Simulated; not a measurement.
**LuRu2Si2 in the ThCr2Si2-type structure**

Method: PBE, scalar-relativistic; no spin polarisation; PAW, 420 eV, 10×10×10 k-mesh, Gaussian smearing of 0.05 eV. The datasets are the program's generated set soft_2.

```yaml
crystal:
  lattice:
    - [-2.07849, 2.07849, 4.73934]
    - [2.07849, -2.07849, 4.73934]
    - [2.07849, 2.07849, -4.73934]
  atoms:
    - { symbol: Lu, position: [0.00000, 0.00000, 0.00000] }
    - { symbol: Ru, position: [0.75000, 0.25000, 0.50000] }
    - { symbol: Ru, position: [0.25000, 0.75000, 0.50000] }
    - { symbol: Si, position: [0.37015, 0.37015, 0.00000] }
    - { symbol: Si, position: [0.62985, 0.62985, 0.00000] }
```

The Crystallography Open Database holds a cell of this formula and space group, from which this one stands far in volume, proportions or bonds. The database's entry of this formula in the relaxed cell's space group, I4/mmm, has axes of 4.131 × 4.131 × 9.411 Å and 16.06 Å³/atom (2000), the relaxed one 4.157 × 4.157 × 9.479 Å and 16.38.

The cell above was scaled in volume, and shape and atoms were relaxed at each volume within its symmetry. Energies are counted from the cell above.

The cell is relaxed to zero pressure at this level.

| V (Å³/atom) | ΔE (meV/atom) | P from the stress (GPa) |
| --- | --- | --- |
| 15.479 | 27.24 | 10.22 |
| 15.724 | 13.99 | 7.11 |
| 16.052 | 3.37 | 3.35 |
| 16.380 | 0.00 | 0.00 |
| 16.707 | 3.11 | -2.98 |
| 17.035 | 11.97 | -5.63 |
| 17.526 | 34.60 | -9.03 |
| 18.018 | 66.73 | -11.83 |

Task: Do the energies and the pressures agree? Compare −ΔE/ΔV between neighbouring points (1 meV/Å³ = 0.1602 GPa) with the mean of their pressures.

Result: 
```
interval (Å³/atom)  −ΔE/ΔV (GPa)  mean P (GPa)
    15.48 to 15.72           8.6           8.7
    15.72 to 16.05           5.2           5.2
    16.05 to 16.38           1.6           1.7
    16.38 to 16.71          -1.5          -1.5
    16.71 to 17.03          -4.3          -4.3
    17.03 to 17.53          -7.4          -7.3
    17.53 to 18.02         -10.5         -10.4
```
They differ by 0.05 GPa at most.

Task: What do the two routes give for V0, B0 and B0′?

Result: A third-order Birch–Murnaghan fit of the energies: V0 = 16.38 Å³/atom, B0 = 158 GPa, B0′ = 5.0. A polynomial of P in ln V, with B = −dP/d ln V at P = 0: V0 = 16.38 Å³/atom, B0 = 158 GPa, B0′ = 4.8.

B0·V0 = 157.7 GPa × 16.38 Å³ = 16.12 eV/atom sets the scale: near the minimum ΔE ≈ ½ B0 V0 x², with x = V/V0 − 1, and a pressure of 1.6 GPa squeezes the volume by about 1 %. At the ends of the curve: x = −5.5 % predicts 24.3 meV/atom and the run gives 27.2; x = +10.0 % predicts 80.7 meV/atom and the run gives 66.7. The lopsidedness is anharmonic: atoms resist being pushed together more than being pulled apart.

Spin–orbit coupling, which matters for such heavy elements, is left out. The cell is a metal with an odd number of electrons, and spin polarisation wasn't tried.

The matching energy and stress routes give a well-determined equation of state, with a bulk modulus of 158 GPa for the static lattice. This stiffness probably comes mainly from the Ru–Si framework, where Ru 4d states hybridise with Si 3p, while Lu acts largely as an electron donor with a filled, core-like 4f shell. Under compression, short-range repulsion and the kinetic energy of the confined electrons rise quickly, whereas expansion weakens orbital overlap and with it the restoring force. That accounts for the positive pressure derivative and the softer expanded side of the curve.

Both relaxed axes are slightly longer than the database values, in line with PBE's usual tendency to underbind. The near-equal expansion leaves the axial ratio almost unchanged, but matching axes alone don't validate the internal Si position or the bond lengths that depend on it. The smooth curve supports a local minimum under the imposed symmetry, not stability against distortion or competing phases. Nor does the bulk modulus show how compression is shared between the layer plane and the stacking axis.

Wall-clock times with 5 atoms in the input, where recorded: PBE fixed-volume relaxation (7 runs), 23 to 30 s each; PBE single point, 38 s. They ran on 4 threads of Arm Neoverse V2. Launch command: `dft run input.yaml --threads 4 --pin off --max-ram 8192MiB --backend cpu --events-out ev --progress --plain --runs-dir out`. This isn't a like-for-like benchmark. The hosts were shared with other jobs. The program was a development build.
